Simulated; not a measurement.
Method: DFT PBE, scalar-relativistic, plane waves, PAW. All cells share a 420 eV cutoff and Γ-centred k meshes spaced about 0.3 Å⁻¹ or finer (0.25 for metals, 2π included). No spin polarisation.

This relaxed Sn₂TeO₃ cell comes from a structure search over trial cells.

```
Sn Te O
1.0
     3.27421    0.00000    0.00000
    -1.63710    2.83555    0.00000
     0.00000    0.00000   13.62370
Sn Te O
2 1 3
Direct
  0.00000 0.00000 0.04097
  0.00000 0.00000 0.43883
  0.33333 0.66667 0.67658
  0.33333 0.66667 0.11322
  0.66667 0.33333 0.96762
  0.66667 0.33333 0.36279
```

Wave vectors count in units of this cell's reciprocal vectors.

Q: Is this structure dynamically stable?

A: No. The phonons on a 3×3×1 q mesh of the computed 6-atom cell go imaginary, to 110i cm⁻¹ at q = (0.33, 0.33, 0.00). (Phonon run: 12×12×4 k mesh, Gaussian smearing of 0.10 eV.) A kick in a repeat of the cell lowered it by 11 meV/atom on a coarse mesh, into P1, which no converged run confirmed. Sn on its first site is surrounded by 6 O at 2.13–2.14 Å; Sn on its second site has 3 O at 2.16 Å, 6 Sn at 3.27 Å and 3 Te at 3.75 Å; Te has 6 Te at 3.27 Å and 3 Sn at 3.75 Å; around O on its first site lie 3 Sn at 2.13 Å; 2 more sites not described. The phonon run warned that its eigensolver hadn't fully converged.

No dispersion correction is applied, so the spacing and binding between layers, chains or molecules are poorly described. Spin–orbit coupling, which can matter for Te, is left out. Phonons of metals hang on the k mesh and the smearing.

Wall-clock times, where recorded: PBE cell relaxation (6 atoms), 80 s on one thread; PBE phonon run, 28 min on 3 threads. They ran on Arm Neoverse V1. Launch command of the longer: `dft run input.yaml --threads 3 --pin off --max-ram 7680MiB --backend cpu --events-out ev --progress --plain --runs-dir out`. The times give a sense of scale, and aren't a controlled comparison. The hosts were shared, and the program was a development build.
